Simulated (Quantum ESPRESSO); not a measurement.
# MgO (Periclase): zone-centre phonons, part 2 of 4

Which modes does MgO (Periclase) have at the zone centre?

Quantum ESPRESSO 7.5; DFT LDA, scalar-relativistic, plane waves, PseudoDojo norm-conserving pseudopotentials.

So far. Step 2 (A first look): A gap of 4.7 eV opens on this mesh, so the crystal is taken as an insulator; the start stands at -6.5 GPa. Step 4 (Self-consistent run for the response): The cell stands at -0.008 GPa, close enough for phonons.

The database entry behind the starting cell differs from later determinations by our own check (about 0.1 % long), so it need not match the best structure at ambient conditions.

**5. Zone-centre response**

At q = 0 one unit cell holds all displacements; symmetry groups them into irreducible representations that are solved one by one. The response to a field gives ε∞ and the Born charges, which polar modes need.

ph.in reads:

```
phonons
 &inputph
    prefix='x',
    outdir='./tmp',
    fildyn='g.dyn',
    tr2_ph=1.0d-18,
    epsil=.true.,
 /
0.000000000000 0.000000000000 0.000000000000
```

Launch:

```sh
> OMP_NUM_THREADS=1 mpirun -n 4 ph.x -nk 4 -in ph.in > ph.out
```

Log:

```text
[banners, grids, parts of the stress and lines that vanish by symmetry left out]
[banner, memory and clock lines left out]
Program PHONON v.7.5

     ./tmp/x.save/

     IMPORTANT: XC functional enforced from input :
     Exchange-correlation= PW
                           (   1   4   0   0   0   0   0)
     Any further DFT definition will be discarded
     Please, verify this is what you really want

     G-vector sticks info

     Reading collected, re-writing distributed wavefunctions in ./tmp/

     Number and degeneracy of irreps per q-point
       N         xq(1)         xq(2)         xq(3)   N irreps
       1   0.000000000   0.000000000   0.000000000       2
        3   3

     Calculation of q =    0.0000000   0.0000000   0.0000000

     phonons

     bravais-lattice index     =            2
     lattice parameter (alat)  =       7.8619  a.u.
     unit-cell volume          =     121.4831 (a.u.)^3
     number of atoms/cell      =            2
     number of atomic types    =            2
     kinetic-energy cut-off    =      92.0000  Ry
     charge density cut-off    =     368.0000  Ry
     convergence threshold     =      1.0E-18
     beta                      =       0.7000
     number of iterations used =            4
     Exchange-correlation= PW
                           (   1   4   0   0   0   0   0)

     celldm(1)=    7.86186  celldm(2)=    0.00000  celldm(3)=    0.00000
     celldm(4)=    0.00000  celldm(5)=    0.00000  celldm(6)=    0.00000

     crystal axes: (cart. coord. in units of alat)
               a(1) = ( -0.5000  0.0000  0.5000 )
               a(2) = (  0.0000  0.5000  0.5000 )
               a(3) = ( -0.5000  0.5000  0.0000 )

     reciprocal axes: (cart. coord. in units 2 pi/alat)
               b(1) = ( -1.0000 -1.0000  1.0000 )
               b(2) = (  1.0000  1.0000  1.0000 )
               b(3) = ( -1.0000  1.0000 -1.0000 )

     Atoms inside the unit cell:

     Cartesian axes

     site n.  atom      mass           positions (alat units)
        1  Mg     24.3050   tau(    1) = (    0.00000    0.00000    0.00000  )
        2  O      15.9990   tau(    2) = (   -0.50000    0.50000    0.50000  )

     Computing dynamical matrix for
                    q = (   0.0000000   0.0000000   0.0000000 )

     49 Sym.Ops. (with q -> -q+G )

     G cutoff =  576.1541  (  14361 G-vectors)     FFT grid: ( 36, 36, 36)
     number of k points=    72
                       cart. coord. in units 2pi/alat
        k(    1) = (   0.0000000   0.0000000   0.0000000), wk =   0.0011574
        k(    2) = (  -0.0833333   0.0833333  -0.0833333), wk =   0.0092593
        k(    3) = (  -0.1666667   0.1666667  -0.1666667), wk =   0.0092593
        [... further k-points left out ...]

     PseudoPot. # 1 for Mg read from file:
     ./pseudo/Mg.upf
     Pseudo is Norm-conserving, Zval = 10.0
     Using radial grid of 1510 points,  4 beta functions with:
                l(1) =   0
                l(2) =   0
                l(3) =   1
                l(4) =   1

     PseudoPot. # 2 for O  read from file:
     ./pseudo/O.upf
     Pseudo is Norm-conserving + core correction, Zval =  6.0
     Using radial grid of  926 points,  5 beta functions with:
                l(1) =   0
                l(2) =   0
                l(3) =   1
                l(4) =   1
                l(5) =   2

     Mode symmetry, O_h (m-3m)  point group:

     Electric field:
     Dielectric constant
     Born effective charges as d Force / d E

     Atomic displacements:
     There are    2 irreducible representations

     Representation     1      3 modes -  To be done

     Representation     2      3 modes -  To be done

     Alpha used in Ewald sum =   2.8000

     Electric Fields Calculation

      iter #   1   av.it.:   5.9
      thresh= 1.000E-02 alpha_mix =  0.700 |ddv_scf|^2 =  8.633E-09

      iter #   2   av.it.:  11.5
      thresh= 9.291E-06 alpha_mix =  0.700 |ddv_scf|^2 =  9.350E-11

      iter #   3   av.it.:  11.6
      thresh= 9.670E-07 alpha_mix =  0.700 |ddv_scf|^2 =  6.543E-12

      iter #   4   av.it.:  11.7
      thresh= 2.558E-07 alpha_mix =  0.700 |ddv_scf|^2 =  8.788E-14

      iter #   5   av.it.:  11.5
      thresh= 2.964E-08 alpha_mix =  0.700 |ddv_scf|^2 =  3.267E-16

      iter #   6   av.it.:  11.7
      thresh= 1.808E-09 alpha_mix =  0.700 |ddv_scf|^2 =  1.195E-18

      iter #   7   av.it.:  12.1
      thresh= 1.093E-10 alpha_mix =  0.700 |ddv_scf|^2 =  2.220E-20

     End of electric fields calculation

          Dielectric constant in cartesian axis

          (       3.171331141       0.000000000       0.000000000 )
          (      -0.000000000       3.171331141      -0.000000000 )
          (       0.000000000      -0.000000000       3.171331141 )

          Effective charges (d Force / dE) in cartesian axis without acoustic sum rule applied (asr)

           atom    1  Mg    Mean Z*:        1.97179
      Ex  (        1.97179        0.00000       -0.00000 )
      Ey  (        0.00000        1.97179        0.00000 )
      Ez  (       -0.00000        0.00000        1.97179 )
           atom    2  O     Mean Z*:       -1.97154
      Ex  (       -1.97154       -0.00000       -0.00000 )
      Ey  (       -0.00000       -1.97154        0.00000 )
      Ez  (        0.00000        0.00000       -1.97154 )

          Effective charges Sum: Mean:        0.00026
              0.00026        0.00000       -0.00000
             -0.00000        0.00026        0.00000
             -0.00000        0.00000        0.00026

          Effective charges (d Force / dE) in cartesian axis with asr applied:
           atom    1  Mg    Mean Z*:        1.97167
      E*x (        1.97167        0.00000       -0.00000 )
      E*y (        0.00000        1.97167       -0.00000 )
      E*z (       -0.00000       -0.00000        1.97167 )
           atom    2  O     Mean Z*:       -1.97167
      E*x (       -1.97167       -0.00000        0.00000 )
      E*y (       -0.00000       -1.97167        0.00000 )
      E*z (        0.00000        0.00000       -1.97167 )

     Representation #   1 modes #   1   2   3

     Self-consistent Calculation

      iter #   1   av.it.:   7.0
      thresh= 1.000E-02 alpha_mix =  0.700 |ddv_scf|^2 =  1.123E-06

      iter #   2   av.it.:  11.8
      thresh= 1.060E-04 alpha_mix =  0.700 |ddv_scf|^2 =  5.876E-09

      iter #   3   av.it.:  11.9
      thresh= 7.666E-06 alpha_mix =  0.700 |ddv_scf|^2 =  1.340E-10

      iter #   4   av.it.:  11.8
      thresh= 1.158E-06 alpha_mix =  0.700 |ddv_scf|^2 =  1.066E-12

      iter #   5   av.it.:  12.0
      thresh= 1.032E-07 alpha_mix =  0.700 |ddv_scf|^2 =  8.530E-16

      iter #   6   av.it.:  12.2
      thresh= 2.921E-09 alpha_mix =  0.700 |ddv_scf|^2 =  2.088E-17

      iter #   7   av.it.:  12.4
      thresh= 4.570E-10 alpha_mix =  0.700 |ddv_scf|^2 =  8.954E-20

     End of self-consistent calculation

     Convergence has been achieved

     Representation #   2 modes #   4   5   6

     Self-consistent Calculation

      iter #   1   av.it.:   7.9
      thresh= 1.000E-02 alpha_mix =  0.700 |ddv_scf|^2 =  4.370E-06

      iter #   2   av.it.:  11.9
      thresh= 2.090E-04 alpha_mix =  0.700 |ddv_scf|^2 =  1.824E-08

      iter #   3   av.it.:  12.4
      thresh= 1.350E-05 alpha_mix =  0.700 |ddv_scf|^2 =  8.734E-11

      iter #   4   av.it.:  12.2
      thresh= 9.346E-07 alpha_mix =  0.700 |ddv_scf|^2 =  5.192E-12

      iter #   5   av.it.:  12.2
      thresh= 2.279E-07 alpha_mix =  0.700 |ddv_scf|^2 =  2.969E-14

      iter #   6   av.it.:  12.1
      thresh= 1.723E-08 alpha_mix =  0.700 |ddv_scf|^2 =  4.366E-17

      iter #   7   av.it.:  11.8
      thresh= 6.608E-10 alpha_mix =  0.700 |ddv_scf|^2 =  3.112E-18

      iter #   8   av.it.:  12.4
      thresh= 1.764E-10 alpha_mix =  0.700 |ddv_scf|^2 =  5.669E-21

     End of self-consistent calculation

     Convergence has been achieved

     Number of q in the star =    1
     List of q in the star:
          1   0.000000000   0.000000000   0.000000000

          Dielectric constant in cartesian axis

          (       3.171331141       0.000000000       0.000000000 )
          (      -0.000000000       3.171331141      -0.000000000 )
          (       0.000000000      -0.000000000       3.171331141 )

          Effective charges (d Force / dE) in cartesian axis without acoustic sum rule applied (asr)

           atom    1  Mg    Mean Z*:        1.97179
      Ex  (        1.97179        0.00000       -0.00000 )
      Ey  (        0.00000        1.97179        0.00000 )
      Ez  (       -0.00000        0.00000        1.97179 )
           atom    2  O     Mean Z*:       -1.97154
      Ex  (       -1.97154       -0.00000       -0.00000 )
      Ey  (       -0.00000       -1.97154        0.00000 )
      Ez  (        0.00000        0.00000       -1.97154 )

          Effective charges Sum: Mean:        0.00026
              0.00026        0.00000       -0.00000
             -0.00000        0.00026        0.00000
             -0.00000        0.00000        0.00026

          Effective charges (d Force / dE) in cartesian axis with asr applied:
           atom    1  Mg    Mean Z*:        1.97167
      E*x (        1.97167        0.00000       -0.00000 )
      E*y (        0.00000        1.97167       -0.00000 )
      E*z (       -0.00000       -0.00000        1.97167 )
           atom    2  O     Mean Z*:       -1.97167
      E*x (       -1.97167       -0.00000        0.00000 )
      E*y (       -0.00000       -1.97167        0.00000 )
      E*z (        0.00000        0.00000       -1.97167 )

     Diagonalizing the dynamical matrix

     q = (    0.000000000   0.000000000   0.000000000 )

 **************************************************************************
     freq (    1) =       0.079752 [THz] =       2.660239 [cm-1]
     freq (    2) =       0.079752 [THz] =       2.660239 [cm-1]
     freq (    3) =       0.079752 [THz] =       2.660239 [cm-1]
     freq (    4) =      12.263852 [THz] =     409.078070 [cm-1]
     freq (    5) =      12.263852 [THz] =     409.078070 [cm-1]
     freq (    6) =      12.263852 [THz] =     409.078070 [cm-1]
 **************************************************************************

     Mode symmetry, O_h (m-3m)  point group:

     freq (   1-   3) =          2.7  [cm-1]   --> T_1u G_15  G_4- I
     freq (   4-   6) =        409.1  [cm-1]   --> T_1u G_15  G_4- I
```

Elapsed: 2.2 min, on 4 MPI ranks of Arm Neoverse V1, shared host.

This step gave:

```
miss of the charge sum rule                                       : 2.50e-4 e
largest acoustic frequency at the zone centre before the sum rule : 2.66 cm⁻¹
highest optical zone-centre mode (no LO-TO term)                  : 409.1 cm⁻¹
lowest optical zone-centre mode                                   : 409.1 cm⁻¹
mean high-frequency dielectric constant                           : 3.171
largest Born charge in size (third of the trace)                  : 1.972 e
```

Born charge (rows field, columns displacement), before the sum rule (e), principal values of the symmetric part by kind of site:

| atom | atoms with these values | low | middle | high | mean |
| --- | --- | --- | --- | --- | --- |
| Mg1 | 1 | 1.97 | 1.97 | 1.97 | 1.97 |
| O2 | 1 | -1.97 | -1.97 | -1.97 | -1.97 |

In full for O2:

```
-1.97  0.00  0.00
 0.00 -1.97  0.00
 0.00  0.00 -1.97
```

High-frequency dielectric tensor:

```
3.17 0.00 0.00
0.00 3.17 0.00
0.00 0.00 3.17
```

The acoustic modes at Γ come out as far as 2.7 cm⁻¹ from zero, where they should vanish, a small numerical error; the Born charges miss their sum rule by 2.5e-4 e, which is good.

**6. Zone-centre analysis**

A rigid shift of the crystal must cost nothing, but grids and finite bases break this; the acoustic sum rule is imposed before the matrix is diagonalised again. With Born charges the intensities follow, and the static dielectric tensor.

dynmat.in reads:

```
 &input
    fildyn='g.dyn',
    asr='simple',
    fileig='dynmat.eig',
    lperm=.true.,
 /
```

Launch:

```sh
> dynmat.x -in dynmat.in > dynmat.out
```

Log:

```text
[banner, memory and clock lines left out]
Program DYNMAT v.7.5

     Reading Dynamical Matrix from file g.dyn
     ...Force constants read
     ...epsilon and Z* read
     A direction for q was not specified:TO-LO splitting will be absent

     Polarizability (A^3 units)
     multiply by 0.580121 for Clausius-Mossotti correction
         3.110538   -0.000000    0.000000
         0.000000    3.110538   -0.000000
         0.000000   -0.000000    3.110538

     IR activities are in (D/A)^2/amu units

# mode   [cm-1]    [THz]      IR
    1     -0.00   -0.0000    0.0000
    2      0.00    0.0000    0.0000
    3      0.00    0.0000    0.0000
    4    409.07   12.2637    9.2960
    5    409.07   12.2637    9.2960
    6    409.07   12.2637    9.2960

Electronic dielectric permittivity tensor (relative, adimensional)
         3.171331   -0.000000    0.000000
         0.000000    3.171331   -0.000000
         0.000000   -0.000000    3.171331

 ... with zone-center polar mode contributions
         9.752897    0.000000   -0.000000
         0.000000    9.752897    0.000000
        -0.000000    0.000000    9.752897
```

It took 0.47 s on 1 thread.

Numbers from this step:

```
mean static dielectric constant : 9.753
```

Unit eigenvectors of the mass-weighted matrix after the sum rule; no LO-TO term. Modes at Γ, with each element's share of the kinetic energy:

| mode | frequency (cm⁻¹) | symmetry | Mg % | O % |
| --- | --- | --- | --- | --- |
| 1 | 0.0 | acoustic | 60 | 40 |
| 2 | 0.0 | acoustic | 60 | 40 |
| 3 | 0.0 | acoustic | 60 | 40 |
| 4 | 409.1 | T1u | 40 | 60 |
| 5 | 409.1 | T1u | 40 | 60 |
| 6 | 409.1 | T1u | 40 | 60 |

Displacements in mode 5 (409.1 cm⁻¹), the largest set to 1:
```
Mg1  0.00  0.00 -0.66
O2   0.00  0.00  1.00
```

Degenerate modes summed, no LO-TO term. Infrared lines, with heights relative to the strongest:

| position (cm⁻¹) | lines merged | label | IR intensity, relative |
| --- | --- | --- | --- |
| 409 | 3 | T1u | 100 |

Static dielectric tensor (ions relaxed, fixed cell):

```
9.75 0.00 0.00
0.00 9.75 0.00
0.00 0.00 9.75
```

The rule moves no optical mode by more than 0.1 cm⁻¹.

**7. Modes along a direction of q (1 0 0)**

A longitudinal polar mode sets up a macroscopic field that stiffens it; the term hangs on the direction from which q goes to zero.

dynmat.in reads:

```
 &input
    fildyn='g.dyn',
    asr='simple',
    fileig='dynmat.eig',
    q(1)=1.0,
    q(2)=0.0,
    q(3)=0.0,
 /
```

Launch:

```sh
> dynmat.x -in dynmat.in > dynmat.out
```

Log:

```text
[banner, memory and clock lines left out]
Program DYNMAT v.7.5

     Reading Dynamical Matrix from file g.dyn
     ...Force constants read
     ...epsilon and Z* read

     Polarizability (A^3 units)
     multiply by 0.580121 for Clausius-Mossotti correction
         3.110538   -0.000000    0.000000
         0.000000    3.110538   -0.000000
         0.000000   -0.000000    3.110538

     IR activities are in (D/A)^2/amu units

# mode   [cm-1]    [THz]      IR
    1     -0.00   -0.0000    0.0000
    2     -0.00   -0.0000    0.0000
    3     -0.00   -0.0000    0.0000
    4    409.07   12.2637    9.2960
    5    409.07   12.2637    9.2960
    6    717.37   21.5063    9.2960
```

It took 0.47 s on 1 thread.

Read from the output:

- highest mode moved by the LO-TO term: 717.4 cm⁻¹

Zone-centre frequencies as printed; negative means imaginary. Modes:

| mode | frequency (cm⁻¹) |
| --- | --- |
| 1 | 0 |
| 2 | 0 |
| 3 | 0 |
| 4 | 409.1 |
| 5 | 409.1 |
| 6 | 717.4 |

The field moves one mode, from 409 to 717 cm⁻¹; the others stay.

**8. Ground state, volume × 0.94**

Bonds stiffen under compression, so frequencies follow the volume; the atoms are not relaxed anew.

scf.in reads:

```
 &control
    calculation='scf',
    prefix='x',
    outdir='./tmp',
    pseudo_dir='./pseudo',
    tprnfor=.true.,
    tstress=.true.,
 /
 &system
    ibrav=2,
    celldm(1)=7.70136853,
    nat=2,
    ntyp=2,
    ecutwfc=92.0,
    occupations='fixed',
    nbnd=10,
 /
 &electrons
    conv_thr=1.0d-12,
    mixing_beta=0.7,
    electron_maxstep=100,
 /
ATOMIC_SPECIES
 Mg     24.3050  Mg.upf
 O      15.9990  O.upf
ATOMIC_POSITIONS crystal
 Mg     0.000000000   0.000000000   0.000000000
 O      0.500000000   0.500000000   0.500000000
K_POINTS automatic
 12 12 12 0 0 0
```

Launch:

```sh
> OMP_NUM_THREADS=1 mpirun -n 4 pw.x -nk 4 -in scf.in > scf.out
```

Log:

```text
[banners, grids, parts of the stress and lines that vanish by symmetry left out]
[banner, memory and clock lines left out]
Program PWSCF v.7.5

[...]
kinetic-energy cutoff     =      92.0000  Ry
     charge density cutoff     =     368.0000  Ry
     scf convergence threshold =      1.0E-12
[...]
Exchange-correlation= SLA  PW   NOGX NOGC
                           (   1   4   0   0   0   0   0)
[...]
48 Sym. Ops., with inversion, found
[...]
number of k points=    72
[...]
End of self-consistent calculation
[...]
highest occupied, lowest unoccupied level (ev):     8.9735   14.6960
!    total energy              =    -151.83237126 Ry
[...]
convergence has been achieved in  16 iterations
[...]
atom    1 type  1   force =     0.00000000    0.00000000    0.00000000
     atom    2 type  2   force =    -0.00000000   -0.00000000   -0.00000000
     Total force =     0.000000     Total SCF correction =     0.000000
[...]
total   stress  (Ry/bohr**3)                   (kbar)     P=      120.95
[...]
XML data file, charge density, pseudopotentials, collected wavefunctions
```

It took 10 s on 4 MPI ranks; 40 s of CPU time.

This step gave:

```
volume per atom   : 8.461 Å³
pressure          : 12.10 GPa
gap on the k-mesh : 5.723 eV
```

(Part 2 of 4 ends here.)

[Host names and launcher messages were left out of these logs when they were recorded.]

[Logs are printed without paths, hosts, clocks, repeated set-up lines and the standing remarks that a program may print on its own settings, such as how far it seeks lower states.]

[Hosts, paths, dates, database ids (printed as entryN), source tags and the programs' standing remarks are cut or masked in the printed files.]
